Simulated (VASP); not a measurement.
# PbO₂: electron localisation function

PbO₂, P4_2/mnm (no. 136), 6 atoms in the cell. PBE, electron localisation function; PAW potentials Pb_d, O (PBE set).

## Input

INCAR:
```
PREC     = Accurate       # precision mode
ENCUT    = 700            # plane-wave cutoff, eV
EDIFF    = 1E-6           # SCF threshold, eV
ISMEAR   = 0              # smearing method
SIGMA    = 0.02           # smearing width, eV
LASPH    = T              # aspherical terms in the spheres
LREAL    = F              # projectors in reciprocal space
ALGO     = Normal         # electronic algorithm
NELM     = 120            # most SCF steps
LWAVE    = F              # write WAVECAR
LCHARG   = F              # write CHGCAR
NBANDS   = 35             # bands
GGA      = PE             # functional
LELF     = T              # ELF
NPAR     = 1             
```

KPOINTS:
```
Automatic mesh
0
Gamma
  8 8 11
  0 0 0
```

POSCAR:
```
PbO2
1.0
    4.9949598700      0.0000000000      0.0000000000
    0.0000000000      4.9949598700      0.0000000000
    0.0000000000      0.0000000000      3.4090009600
Pb O
2 4
Direct
    0.5000000000      0.5000000000      0.5000000000
    0.0000000000      0.0000000000      0.0000000000
    0.6925710400      0.6925710400      0.0000000000
    0.8074289600      0.1925710400      0.5000000000
    0.1925710400      0.8074289600      0.5000000000
    0.3074289600      0.3074289600      0.0000000000
```

Commands:
```
cat potpaw_PBE.64/Pb_d/POTCAR potpaw_PBE.64/O/POTCAR > POTCAR
mpirun -np 4 vasp_std > vasp.out
```

## Result

- Largest ELF outside the core and semicore shells: 0.880
- Largest ELF farther than 0.7 Å from a nucleus: 0.863

ELF midway between the nearest atoms of each pair of elements:

| Atoms | Distance (Å) | ELF |
|---|---|---|
| Pb-O | 2.172 | 0.290 |

ELF along the shortest bond, outside the cores:

| Distance from the first atom (Å) | ELF |
|---|---|
| 0.65 | 0.272 |
| 0.76 | 0.375 |
| 0.87 | 0.417 |
| 0.98 | 0.358 |
| 1.09 | 0.290 |
| 1.19 | 0.305 |
| 1.30 | 0.476 |
| 1.41 | 0.676 |
| 1.52 | 0.785 |

VASP 6.6.1 took 72 s on 4 cores (Intel Xeon 6975P-C (Granite Rapids)), a shared host.
